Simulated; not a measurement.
The calculation used an electronic-structure code, DFT PBE, scalar-relativistic, plane waves, PAW. All cells share a 420 eV cutoff and Γ-centred k meshes spaced at most about 0.3 Å⁻¹ (about 0.25 or finer for metals, 2π included). No spin polarisation.

All energies are static (0 K, no zero-point motion).

Question: Which of these relaxed structures of In4Ru is the lowest in energy?
A.

```
In Ru
1.0
    -3.13686    3.13686    3.13686
     3.13686   -3.13686    3.13686
     3.13686    3.13686   -3.13686
In Ru
4 1
Direct
  0.50000 0.50000 0.50000
  0.00000 0.00000 0.50000
  0.50000 0.00000 0.00000
  0.00000 0.50000 0.00000
  0.00000 0.00000 0.00000
```

B.

```
In Ru
1.0
     0.00000    4.03143    4.03143
     4.03143    0.00000    4.03143
     4.03143    4.03143    0.00000
In Ru
4 1
Direct
  0.62543 0.12486 0.12486
  0.12486 0.62543 0.12486
  0.12486 0.12486 0.62543
  0.12486 0.12486 0.12486
  0.75000 0.75000 0.75000
```

Answer: A. The other, B, lies 0.76 eV/atom higher. Forms: A Im-3m; B F-43m. Counting all near atoms (those within 1.25 times the shortest distance at each site; a plus sign parts nearer from farther groups): A has In 2+6, Ru 8; B has In 6+3, Ru 12. Both come from invented guesses.

Cells relaxed within their symmetry can be saddle points. Some candidate types were left out of the draw beforehand, so a known form may be missing.
